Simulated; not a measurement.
# KLuSe$_{2}$: input and output

The input, for the program (plane waves, PAW):

```yaml
crystal:
  lattice:
    - [3.999054, 0.0, 0.0]
    - [-1.999527, 3.463287, 0.0]
    - [0.0, -2.308855, 7.622869]
  atoms:
    - { symbol: Se, position: [0.23179, 0.46358, 0.69537] }
    - { symbol: Se, position: [0.76821, 0.53642, 0.30463] }
    - { symbol: Lu, position: [0.5, 0.0, 0.5] }
    - { symbol: K, position: [0.0, 0.0, 0.0] }
  symmetry: { tolerance: 0.0003 }
kpoints:
  mp_grid: { grid: [8, 8, 8], shift: [0, 0, 0] }
  band_path:
    path:
      - [0.0, 0.0, 0.0]
      - [0.0, 0.0, 0.5]
      - [0.63608679, -0.3180434, 0.5]
      - [0.6819566, -0.36391321, 0.1819566]
      - [0.5, 0.0, 0.0]
      - [0.0, 0.0, 0.0]
      - [0.6819566, -0.3409783, 0.0]
      - [0.6590217, -0.3409783, 0.3409783]
      - [0.5, -0.5, 0.5]
      - [0.0, 0.0, 0.0]
    npoints: 6
magnetization:
  spin_polarized: false
scf:
  occupations: { method: fermi_dirac, width: 0.0535 }
  lower_state_search: "off"
  max_iter: 200
hamiltonian:
  pseudopotentials: { kind: paw }
  xc: r2scan
basis:
  ecutwfc: 500
  fft_grid_basis: typed
output:
  forces: true
  stress: true
  eigenvalues: true
  bader: true
  populations: true
  elf: true
  write_potential: true
  volumetric_format: npy
  dos:
    e_range: [-12, 8]
    de: 0.05
    projected: { site_lists: { K: [K], Lu: [Lu], Se: [Se] } }
checkpoint:
  read: saved_state
```

The run starts from an earlier solution of this cell. 

Output (shortened):

```
Warning: crystal.lattice misses the space group found at crystal.symmetry.tolerance 3.0e-4 in a digit that the deck types, which is why this is a warning: making the lattice exact moves one of its numbers by a whole unit of that number's last typed decimal, or more. The operation that it misses by the most changes a squared length by the fraction 2.42e-6.
Lu: projections on atomic orbitals take those of the free atom [Kr 4d10] 4f14 5s2 5p6 5d1 6s2, of charge +0.00 (hamiltonian.pseudopotentials.projection_atoms); the dataset's partial waves leave at most 5.1e-5 of an orbital's norm unspanned inside its sphere
Pseudopotentials: kind: paw
Pseudopotential: Se, paw, valence charge 16, recommended cutoff 500 eV (meta_gga), Se.paw
Pseudopotential: Lu, paw, valence charge 25, recommended cutoff 500 eV (meta_gga), Lu.paw
Pseudopotential: K, paw, valence charge 9, recommended cutoff 500 eV (meta_gga), K.paw
Functional definition: r2SCAN
  exchange = r2scan_x(k0 = k0, k1 = k1, a1 = a1)
  correlation = r2scan_c
Crystal: 4 atoms, lattice volume = 105.576 Å³
Basis set: ecut = 500 eV, 2715 PW (Γ), exchange–correlation on 120×120×240 points (64 copies of the dense FFT grid, shifted against one another)
Bands: 40, of which v1, the nominal top of the filled ones, is band 33 counted from 1 (32 counted from 0)
Symmetry: 12 space group operations
Space group: R-3m (ITA 166), of the structure as read, at distance tolerance 1.4e-3 Å
k-points: 65 of 512
Initial density: read from a saved state, or passed on in memory by an earlier SCF of this step, an earlier step, the calling program or the single point that the run made first
Functional: x = r2scan, c = r2scan; τ floored in thin density (d = 2e-4 eV/Å³)
SCF iter   1: F=-27250.2655 eV  Δρ=8.39e-4  dr2=9.92e-4  dr2_τ=1.72e-4
SCF iter   2: F=-27250.2660 eV  Δρ=4.70e-4  dr2=2.13e-4  dr2_τ=3.59e-5
SCF iter   3: F=-27250.2660 eV  Δρ=1.99e-4  dr2=4.42e-5  dr2_τ=5.91e-6
SCF iter   4: F=-27250.2661 eV  Δρ=8.36e-5  dr2=9.05e-6  dr2_τ=3.15e-7
SCF iter   5: F=-27250.2661 eV  Δρ=2.46e-5  dr2=4.47e-7  dr2_τ=1.57e-7
SCF iter   6: F=-27250.2661 eV  Δρ=6.76e-6  dr2=4.55e-8  dr2_τ=4.31e-9
Free energy (F): -27250.2661 eV
Harris-Foulkes:  -27250.2661 eV  (|F-HF|=1.68e-8)
Internal energy: -27250.2661 eV  (E = F + TS)
E sigma→0 (E₀):  -27250.2661 eV
Fermi energy:    9.4565 eV
--- Per-component energies (eV) ---
  E_band       = -936.7112
  E_kinetic    = 918.1275
  E_local      = -14889.3950  (includes V_loc(G=0)·N_el)
  E_nonlocal   = -610.3417
  E_hartree    = 6774.5812
  E_xc         = -550.1409
  E_vxc        = -696.2378  (∫ρ·V_xc dr)
  E_paw        = -12019.8004  (= ΣΔE_a)
  E_vpaw       = 754.7481  (= ΣTr[D̂ρ^β])
  E_aug_tail   = -0.0004  (compensation charges beyond the density's cutoff)
  E_vtau       = 37.2219  (kinetic-family band-sum trace: ∫τ·v_τ [+ j·A + Jᵃ·Aᵃ] dr)
  E_ewald      = -6870.2482
  E_core_change = -3.0482  (= ΣΔE_core)
  E_smearing   =  0.0000  (= −TS)
--- Forces (eV/Å), atoms counted from 1 ---
  atom   1  Se     0.0000     0.0000     0.8026
  atom   2  Se     0.0000     0.0000    -0.8026
  atom   3  Lu     0.0000     0.0000     0.0000
  atom   4  K      0.0000     0.0000     0.0000
--- Stress (GPa, compression-positive) ---
        4.7875       0.0000       0.0000
        0.0000       4.7875       0.0000
        0.0000       0.0000       3.1322
  P = ⅓ Tr σ = 4.2357 GPa (42.357 kbar)
--- Löwdin populations: 4 sites ---
  site symbol       q [e]
     0     Se     16.6116
     1     Se     16.6116
     2     Lu     24.4037
     3      K      8.2525
  spilling = 0.0018 (of n_electrons = 66.0000)
--- Bader charges: 4 sites ---
  site symbol  charge [e]  shift [e]
     0     Se     -1.3494     0.0002
     1     Se     -1.3495     0.0002
     2     Lu      1.9034     0.0004
     3      K      0.7955     0.0000
```

Origin: a known structure type with other elements, at an estimated volume, so it need not be a known compound.

Timing: the run behind this (4 atoms in its input) took 76 s of wall time on one thread (processor not recorded). The program was a development build.
